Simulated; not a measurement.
## 6 guesses for Be₂ZnO₃ and where they end

Level of theory: DFT PBE, scalar-relativistic, plane waves, PAW. All cells share a 420 eV cutoff and Γ-centred k meshes spaced at most about 0.3 Å⁻¹ (about 0.25 or finer for metals, 2π included). Collinear spin in cells that started with moments and kept them past the coarse steps, no spin elsewhere.

Each guess was relaxed in cell and atoms at zero pressure, within the symmetry of its start. All energies are static (0 K, no zero-point motion). Coordination counts O atoms around Be and Zn (those within 1.25 times the shortest such distance or 1.15 times the sum of covalent radii; the shortest distance is added where it is long for a bond).

| guess | made from | start group | V start (Å³/atom) | end group | V end (Å³/atom) | coordination at the end | gap on mesh (eV) | largest moment (μB) | E over the lowest end (meV/atom) |
| --- | --- | --- | --- | --- | --- | --- | --- | --- | --- |
| 1 | CeB2Ir3 type | P6/mmm | 8.6 | P6/mmm | 8.2 | Be 6, Zn 12 from 2.7 Å | 0 | - | 1032 |
| 2 | random cell | P-62m | 9.1 | P-62m | 16.3 | Be 3, Zn 3 | 3.66 | - | 0 |
| 3 | random cell | P6/mmm | 10.2 | P6/mmm | 15.7 | Be 2, Zn 2 | 1.98 | - | 897 |
| 4 | Zr2Al3Ni type | R-3m | 10.3 | ? | ? | ? | ? | ? | ? |
| 5 | RbAu3Se2 type | P-3m1 | 9.9 | P6/mmm | 11.5 | Be 3, Zn 12 from 3.0 Å | 0 | - | 732 |
| 6 | random cell | P4mm | 11.2 | P4/mmm | 9.2 | Be 2, Zn 4 | 0 | 0.7 | 1094 |

Guess 4 as it starts:

Space group R-3m:H (No. 166). a = 4.498 Å, b = 4.498 Å, c = 10.549 Å, α = 90.00°, β = 90.00°, γ = 120.00°
```tsv
atom	site	symmetry	x	y	z
Be	6c	3m	0.3333	0.6667	0.2931
Zn	3a	-3m	0.0000	0.0000	0.0000
O	9d	.2/m	0.8333	0.1667	0.1667
```

Question: Fill in the missing row: what does this guess relax into, and where does it rank?

Answer: It ends in space group R-3m (No. 166), with a = 5.158 Å, c = 9.837 Å, 12.6 Å³/atom and a gap of 0.57 eV, without spin. It lies 0.54 eV/atom over the lowest end, above guess 2 and below guess 5. Counting O atoms around Be and Zn, this end has Be 3, Zn 6 and the lowest (guess 2) has Be 3, Zn 3.

```
CELL_PARAMETERS angstrom
2.57920 1.48910 3.27884
-2.57920 1.48910 3.27884
0.00000 -2.97820 3.27884
ATOMIC_POSITIONS crystal
Be 0.78750 0.78750 0.78750
Be 0.21250 0.21250 0.21250
Zn 0.00000 0.00000 0.00000
O 0.00000 0.50000 0.00000
O 0.50000 0.00000 0.00000
O 0.00000 0.00000 0.50000
```

The zero of energy is the elements' standard structures at the same level (O₂ as a molecule); no fitted shifts are applied.

Question: Is the lowest end bound against the elements?

Answer: Yes: its formation energy is −2.143 eV/atom. A negative formation energy is needed for stability but isn't enough: competing phases decide.

No dispersion correction is applied, so the spacing and binding between layers, chains or molecules are poorly described (P-62m, P6/mmm at 11.5 Å³/atom, P6/mmm at 15.7 Å³/atom), and this can change margins and order among such cells. Kohn–Sham gaps at this level usually fall short of measured ones. A magnetic state wasn't ruled out in cells without spin, among them R-3m, P6/mmm at 11.5 Å³/atom. Another magnetic order may lie lower. Cells relaxed within their symmetry can be saddle points; a later kick test found a lower structure for Be2ZnO3 P6/mmm. A lower structure may well exist outside this small set. Some types were kept out of the candidates beforehand, so the set may lack a known form.

Time and hardware: 6 of the runs behind this (PBE cell relaxation; inputs of 6 atoms) needed 3.8 to 55 s of wall time each (median 13 s), on one thread of AMD EPYC 9R45 (Zen 5). Launch command: `dft run input.yaml --threads 1 --pin off --max-ram 2560MiB --backend cpu --events-out ev --progress --plain --runs-dir out`. The hosts were shared, so the times are rough. The program was a development build.
